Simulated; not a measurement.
Free-standing sheet of WS₂ (a trial structure of the 1H type), cell area 8.645 Å²:

```yaml
crystal:
  lattice:
    - [3.15948, 0.00000, 0.00000]
    - [-1.57974, 2.73619, 0.00000]
    - [0.00000, 0.00000, 32.00000]
  periodic: [true, true, false]
  atoms:
    - { symbol: W, position: [0.00000, 0.00000, 0.50000] }
    - { symbol: S, position: [0.33333, 0.66667, 0.54925] }
    - { symbol: S, position: [0.33333, 0.66667, 0.45075] }
```

All numbers below come from DFT PBE+D3(BJ), scalar-relativistic, plane waves, PAW. Cutoff 420 eV; k points 12×12×1 on the computed 3-atom cell (Γ-centred); Gaussian smearing, width 0.02 eV; no spin polarisation. The sheet is isolated along c (Coulomb cut-off).

In an external field along +c, atoms held, its energy changes by -4.886 meV a cell at +0.2 V/Å and by -4.886 meV at −0.2 V/Å.

(1) What dipole and polarisability along c does the sheet have?

(2) What thickness does that polarisability stand for?

(3) Predict the energy change at +0.35 V/Å.

Spin-orbit coupling is left out, which matters for the bands of heavy elements.

Results:

(1) ΔE = −pF − αF²/2. The odd part gives p = −[ΔE(+F) − ΔE(−F)]/(2F) = 0.0000 e·Å a cell (none within the accuracy). The even part gives α = −[ΔE(+F) + ΔE(−F)]/F² = 0.2443 e·Å²/V.

(2) α/(ε0·A) = 0.2443 × 180.95/8.645 = 5.11 Å. For a slab of thickness t and dielectric constant ε this equals t(1 − 1/ε), so it is the thickness over which the sheet would screen the field wholly.

(3) −p·0.35 − α·0.35²/2 = -14.96 meV; the calculation gives -14.97 meV, so the response is still linear.

Cost: 4 runs of about 1.1 core-minutes in all, on Intel Xeon 6975P-C (Granite Rapids) (shared hosts).